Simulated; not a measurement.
# Course of a relaxation: La₂Se₃

The guess for La₂Se₃ was made by a generator: random cell by space group and Wyckoff sites (P6/mmm, No. 191). The dimensions are guesses.

```xyz
5
Lattice="4.5806 0.0000 0.0000 -2.2903 3.9669 0.0000 0.0000 0.0000 9.4471" Properties=species:S:1:pos:R:3 pbc="T T T"
La    0.0000    0.0000    2.0727
La    0.0000    0.0000    7.3744
Se    0.0000    2.6446    4.7236
Se    2.2903    1.3223    4.7236
Se    0.0000    0.0000    4.7236
```

Level of theory: DFT PBE, scalar-relativistic, plane waves, PAW. Cutoff 420 eV, Gaussian smearing, Γ-centred meshes. Cell and atoms relax first on a coarse mesh and then on a finer one. In between, the cell is made exact in the group found at 0.06 Å. In metals the finer mesh still leaves noise of several meV/atom or more. The steps can't lower the symmetry of their start. No spin polarisation.

Steps on the 6×6×2 mesh (5 atoms, 8 steps). The free energy counts from the last step; the plane-wave basis is renewed at times, which shifts energy and pressure.

| step | ΔF (meV/atom) | V (Å³/atom) | P (GPa) | largest force component (eV/Å) |
| --- | --- | --- | --- | --- |
| 1 | 291.5 | 34.33 | 8.52 | 1.269 |
| 2 | 103.6 | 37.60 | 1.84 | 0.048 |
| 3 | 38.5 | 37.65 | 0.55 | 0.290 |
| 4 | 14.4 | 40.06 | -0.90 | 0.074 |
| 5 | 2.6 | 37.71 | 0.37 | 0.085 |
| 6 | 3.2 | 38.16 | -0.17 | 0.116 |
| 7 | 0.8 | 37.75 | 0.07 | 0.024 |
| 8 | 0.0 | 37.75 | 0.12 | 0.024 |

The relaxed structure, after a last relaxation on the converged mesh:

```cif
data_structure
_symmetry_space_group_name_H-M 'P6/mmm'
_symmetry_Int_Tables_number 191
_cell_length_a 5.0713
_cell_length_b 5.0713
_cell_length_c 8.4167
_cell_angle_alpha 90.000
_cell_angle_beta 90.000
_cell_angle_gamma 120.000
_cell_volume 187.46
loop_
_atom_site_label
_atom_site_type_symbol
_atom_site_symmetry_multiplicity
_atom_site_Wyckoff_symbol
_atom_site_fract_x
_atom_site_fract_y
_atom_site_fract_z
_atom_site_occupancy
La1 La 2 e 0.00000 0.00000 0.17978 1
Se1 Se 2 d 0.33333 0.66667 0.50000 1
Se2 Se 1 b 0.00000 0.00000 0.50000 1
```

The symmetry stays P6/mmm (No. 191). The volume per atom grows by 9.2 %, from 34.3 to 37.5 Å³. The shortest distance goes from 2.64 Å (Se–Se) to 2.70 Å (La–Se). The ratio c/a of the conventional cell changes by a factor of 0.80. The energy falls by about 0.30 eV/atom (the start's value is from the coarse mesh). La has 1 Se at 2.70 Å, 1 La at 3.03 Å and 6 Se at 3.98 Å; Se on a site of symmetry -6m2 is surrounded by 6 Se at 2.93 Å; around Se on a site of symmetry 6/mmm lie 2 La at 2.70 Å and 6 Se at 2.93 Å.

* Volume per atom: 37.49 Å³
* Density: 4.56 g/cm³
* Formation energy: +0.16 eV/atom
* Gap on the 12×12×6 mesh of the 5-atom cell: 0 eV (a metal)

The zero of energy is the elements' standard structures at the same level; no fitted shifts are applied.

The last run used Gaussian smearing of 0.10 eV. The reference form of Se is held partly by dispersion forces, which this level lacks. A structure relaxed within its symmetry needn't be a true minimum. In all, the 3 runs took 3.8 min on 1 thread of Intel(R) Xeon(R) Platinum 8488C (Sapphire Rapids), with other jobs on the host. Another cell of La2Se3 relaxed alike, in P4mm, lies 1.85 eV/atom lower, so this cell isn't the stable form at this level.
